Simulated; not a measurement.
**Structure optimisation: germanium, bcc**

Level of theory: DFT, BLYP, plane waves (420 eV) with PAW, scalar-relativistic. (PAW data from PBE, frozen cores regenerated.)

k-point mesh 13×13×13, Fermi-Dirac smearing 0.1 eV, no spin polarisation. Cell and atoms relax.

Starting structure:

```
CELL_PARAMETERS angstrom
-1.68799 1.68799 1.68799
1.68799 -1.68799 1.68799
1.68799 1.68799 -1.68799
ATOMIC_POSITIONS crystal
Ge 0.00000 0.00000 0.00000
```

Problem. The pressure at the start is 6.8 GPa. By how much does the volume change?

Solution. From 19.24 to 21.55 Å³ per atom, 12.0 %. The final cell has a = 3.506 Å.

Problem. How much energy does the relaxation gain?

Solution. 45.1 meV per atom.

Path of the relaxation (the plane waves are chosen anew near the end, which can shift the energy a little):

```tsv
step	E − E(final) (meV/atom)	V (Å³/atom)	P (GPa)	max force (eV/Å)
0	45.13	19.238	6.85	0.000
1	2.06	21.981	-0.95	0.000
2	0.69	21.605	-0.14	0.000
3	0.65	21.545	-0.01	0.000
4	0.00	21.545	0.04	0.000
```

Cost: the BLYP relaxation behind this took 2.1 s on 2 threads (processor not recorded). The program was a development build.
